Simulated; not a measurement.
# Run, Sr7CuO8

The input, for the program (plane waves, PAW):

```yaml
crystal:
  lattice:
    - [0.0, 5.11278528, 5.11278528]
    - [5.11278528, 0.0, 5.11278528]
    - [5.11278528, 5.11278528, 0.0]
  atoms:
    - { symbol: Cu, position: [0.0, 0.0, 0.0], spin: 1.0 }
    - { symbol: Sr, position: [0.0, 0.0, 0.5] }
    - { symbol: Sr, position: [0.0, 0.5, 0.0] }
    - { symbol: Sr, position: [0.0, 0.5, 0.5] }
    - { symbol: Sr, position: [0.5, 0.0, 0.0] }
    - { symbol: Sr, position: [0.5, 0.0, 0.5] }
    - { symbol: Sr, position: [0.5, 0.5, 0.0] }
    - { symbol: Sr, position: [0.5, 0.5, 0.5] }
    - { symbol: O, position: [0.25, 0.25, 0.25] }
    - { symbol: O, position: [0.25, 0.25, 0.75] }
    - { symbol: O, position: [0.25, 0.75, 0.25] }
    - { symbol: O, position: [0.25, 0.75, 0.75] }
    - { symbol: O, position: [0.75, 0.25, 0.25] }
    - { symbol: O, position: [0.75, 0.25, 0.75] }
    - { symbol: O, position: [0.75, 0.75, 0.25] }
    - { symbol: O, position: [0.75, 0.75, 0.75] }
kpoints:
  mp_grid: { grid: [4, 4, 4], shift: [0, 0, 0] }
magnetization:
  spin_polarized: true
scf:
  occupations: { method: fermi_dirac }
  lower_state_search: "off"
  max_iter: 200
hamiltonian:
  pseudopotentials: { kind: paw }
  xc: lda
  hubbard:
    projectors: all-electron-ortho-atomic
    sites: [{ species: Cu, l: d, u_eff: 6.59 }]
basis:
  ecutwfc: 420
  fft_grid_basis: typed
output:
  forces: true
  stress: true
  eigenvalues: true
  populations: true
  elf: true
  write_potential: true
  volumetric_format: npy
  dos:
    e_range: [-12, 8]
    de: 0.05
    projected: { site_lists: { Cu: [Cu], O: [O], Sr: [Sr] } }
checkpoint:
  read: saved_state
```

Launched with:

```sh
dft run input.yaml --threads 2 --pin off --max-ram 5120MiB --backend cpu --events-out ev --progress --plain --runs-dir out
```

The run starts from an earlier solution of this cell. No atom carries over 0.3 μB, and the net moment is 0.32 μB a cell; the state need not be the lowest.

Parts of the output:

```
Cu: projections on atomic orbitals take those of the free atom [Ne] 3s2 3p6 3d10 4s1, of charge +0.00 (hamiltonian.pseudopotentials.projection_atoms); the dataset's partial waves leave at most 2.0e-6 of an orbital's norm unspanned inside its sphere
Sr: projections on atomic orbitals take those of the free atom [Ar 3d10] 4s2 4p6 5s2, of charge +0.00 (hamiltonian.pseudopotentials.projection_atoms); the dataset's partial waves leave at most 2.8e-6 of an orbital's norm unspanned inside its sphere
O: projections on atomic orbitals take those of the free atom [He] 2s2 2p4, of charge +0.00 (hamiltonian.pseudopotentials.projection_atoms); the dataset's partial waves leave at most 1.9e-8 of an orbital's norm unspanned inside its sphere
Pseudopotentials: kind: paw
Pseudopotential: Cu, paw, valence charge 19, recommended cutoff 420 eV (normal), Cu.paw
Pseudopotential: Sr, paw, valence charge 10, recommended cutoff 420 eV (normal), Sr.paw
Pseudopotential: O, paw, valence charge 6, recommended cutoff 420 eV (normal), O.paw
Functional definition: SPW92
  exchange = slater_x
  correlation = pw_c
Crystal: 16 atoms, lattice volume = 267.302 Å³
Basis set: ecut = 420 eV, 5161 PW (Γ)
Bands: 85, of which v1, the nominal top of the filled ones, is band 69 counted from 1 (68 counted from 0)
Symmetry: 48 space group operations
Space group: Fm-3m (ITA 225), of the structure as read, at distance tolerance 6.4e-5 Å
Magnetic group: BNS 225.116 (UNI 1618), of the structure as read, at distance tolerance 6.4e-5 Å
k-points: 8 of 64
Initial density: read from a saved state, or passed on in memory by an earlier SCF of this step, an earlier step, the calling program or the single point that the run made first
Starting moments: Σ|m| = 1 μB on 1 of 16 sites; this step starts from the density that it was given
Functional: x = slater, c = lda
SCF iter   1: F=—  Δρ=9.20e-3  dr2=2.93e-3  dr2_m=1.89e-1  M=0.412 μB ∫|m|=0.468 μB
SCF iter   2: F=—  Δρ=1.32e-3  dr2=1.22e-3  dr2_m=1.21e-5  M=0.407 μB ∫|m|=0.460 μB
SCF iter   3: F=—  Δρ=5.26e-4  dr2=2.89e-4  dr2_m=1.66e-5  M=0.404 μB ∫|m|=0.456 μB
SCF iter   4: F=—  Δρ=9.46e-5  dr2=2.18e-5  dr2_m=1.09e-5  M=0.402 μB ∫|m|=0.455 μB
SCF iter   5: F=—  Δρ=6.27e-5  dr2=1.21e-5  dr2_m=4.64e-6  M=0.398 μB ∫|m|=0.450 μB
SCF iter   6: F=—  Δρ=6.14e-5  dr2=2.71e-6  dr2_m=5.36e-6  M=0.397 μB ∫|m|=0.448 μB
SCF iter   7: F=—  Δρ=5.47e-5  dr2=1.51e-6  dr2_m=6.53e-6  M=0.395 μB ∫|m|=0.446 μB
SCF iter   8: F=—  Δρ=5.63e-5  dr2=8.00e-7  dr2_m=7.62e-6  M=0.392 μB ∫|m|=0.442 μB
SCF iter   9: F=—  Δρ=6.69e-5  dr2=3.50e-6  dr2_m=7.63e-6  M=0.386 μB ∫|m|=0.436 μB
SCF iter  10: F=—  Δρ=4.94e-5  dr2=2.74e-7  dr2_m=5.80e-6  M=0.382 μB ∫|m|=0.430 μB
SCF iter  11: F=—  Δρ=3.60e-5  dr2=2.69e-7  dr2_m=2.33e-6  M=0.372 μB ∫|m|=0.419 μB
SCF iter  12: F=—  Δρ=2.23e-5  dr2=1.18e-6  dr2_m=6.09e-7  M=0.350 μB ∫|m|=0.394 μB
SCF iter  13: F=—  Δρ=1.52e-5  dr2=2.19e-6  dr2_m=4.06e-8  M=0.332 μB ∫|m|=0.373 μB
SCF iter  14: F=—  Δρ=6.17e-6  dr2=6.39e-7  dr2_m=2.48e-9  M=0.322 μB ∫|m|=0.361 μB
SCF iter  15: F=—  Δρ=3.95e-6  dr2=1.24e-7  dr2_m=4.51e-9  M=0.322 μB ∫|m|=0.362 μB
SCF iter  16: F=-35126.0726 eV  Δρ=3.73e-6  dr2=6.14e-8  dr2_m=2.30e-9  M=0.324 μB ∫|m|=0.364 μB
SCF iter  17: F=-35126.0726 eV  Δρ=1.25e-6  dr2=6.65e-9  dr2_m=3.59e-10  M=0.323 μB ∫|m|=0.363 μB
SCF iter  18: F=-35126.0726 eV  Δρ=3.13e-7  dr2=3.89e-10  dr2_m=9.18e-11  M=0.322 μB ∫|m|=0.362 μB
Magnetization: 0.3223 μB (68.6611 up, 68.3389 down)
Absolute magnetization: 0.3618 μB (∫|ρ↑−ρ↓|, with the PAW one-centre terms)
Spin contamination: 0.0010 ħ² per cell (⟨S²⟩ above its minimum at these occupations)
Per-site moments (μB) at R_I (Å): [(0.0544, 1.0545), (-0.0006, 1.0545), (-0.0006, 1.0545), (-0.0006, 1.0545), (-0.0006, 1.0545), (-0.0006, 1.0545), (-0.0006, 1.0545), (0.0042, 1.0545), (0.0008, 1.0545), (0.0449, 1.0545), (0.0449, 1.0545), (0.0449, 1.0545), (0.0449, 1.0545), (0.0449, 1.0545), (0.0449, 1.0545), (0.0008, 1.0545)]
Free energy (F): -35126.0726 eV
Harris-Foulkes:  -35126.0726 eV  (|F-HF|=7.28e-12)
Internal energy: -35125.8207 eV  (E = F + TS)
E sigma→0 (E₀):  -35125.9467 eV
Entropy (-TS):   -0.2519 eV (-15.746 meV/atom)
Fermi energy:    7.2821 eV
--- Stress (GPa, compression-positive) ---
       -6.3266       0.0000       0.0000
        0.0000      -6.3266       0.0000
        0.0000       0.0000      -6.3266
  P = ⅓ Tr σ = -6.3266 GPa (-63.266 kbar)
```

Origin: a cell with a point defect, so it need not be a known compound.

Cost: 30 s on 2 threads of Intel(R) Xeon(R) Platinum 8259CL CPU @ 2.50GHz (Skylake/Cascade Lake) (shared host), peak memory 0.89 GiB (start from a saved density).
